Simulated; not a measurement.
Guessed and relaxed cells of Hf₇Cl

This trial cell of Hf₇Cl was written down by chemical analogy (P-6m2, No. 187). Its size is a guess.

start.xyz

```xyz
8
Lattice="3.2000 0.0000 0.0000 -1.6000 2.7713 0.0000 0.0000 0.0000 18.6000" Properties=species:S:1:pos:R:3 pbc="T T T"
Hf    0.0000    1.8475   16.7400
Hf    0.0000    1.8475    1.8600
Hf    0.0000    1.8475   11.7738
Hf    0.0000    0.0000    9.3000
Hf    0.0000    0.0000    4.3524
Hf    0.0000    1.8475    6.8262
Hf    0.0000    0.0000   14.2476
Cl    0.0000    0.0000    0.0000
```

These are results of an electronic-structure code, DFT PBE, scalar-relativistic, plane waves, PAW, not measurements. Cutoff 420 eV, Gaussian smearing, Γ-centred meshes. Cell and atoms relax first on a coarse mesh, the cell is then made exact in the group found at 0.06 to 0.08 Å, and last on a converged mesh; the steps can't lower the symmetry of their start. No spin polarisation.

end.xyz

```xyz
8
Lattice="3.2161 0.0000 0.0000 -1.6080 2.7852 0.0000 0.0000 0.0000 19.3039" Properties=species:S:1:pos:R:3 pbc="T T T"
Hf    0.0000    1.8568   17.2070
Hf    0.0000    1.8568    2.0969
Hf    0.0000    1.8568   12.1715
Hf    0.0000    0.0000    9.6520
Hf    0.0000    0.0000    4.5660
Hf    0.0000    1.8568    7.1324
Hf    0.0000    0.0000   14.7379
Cl    0.0000    0.0000    0.0000
```

The symmetry stays P-6m2 (No. 187). The volume per atom grows by 4.8 %, from 20.6 to 21.6 Å³. The shortest distance goes from 2.62 Å (Hf–Cl) to 2.80 Å (Hf–Cl).

* Volume per atom: 21.61 Å³
* Density: 12.34 g/cm³
* Formation energy: −0.16 eV/atom
* Gap on the 12×12×2 mesh of the 8-atom cell: 0 eV (a metal)

Energies over the elements count from the elements' standard structures at the same level (Cl₂ as a molecule), with no fitted energy shifts. A negative formation energy is needed for stability but isn't enough: competing phases decide.

The last run used Gaussian smearing of 0.10 eV. These runs have no spin–orbit coupling, which can matter for Hf. The cell is a metal run without spin; a magnetic state may lie lower. A later test with randomly moved atoms came back to the same energy, though modes that don't fit the test's cell weren't probed.

Of two of the runs behind this (PBE cell relaxation; inputs of 8 atoms), the shorter needed 23 s of wall time and the longer 2 min, on one thread of AMD EPYC 9R45 (Zen 5). Launch command: `dft run input.yaml --threads 1 --pin off --max-ram 2560MiB --backend cpu --events-out ev --progress --plain --runs-dir out`. The hosts were shared, and the program was a development build.
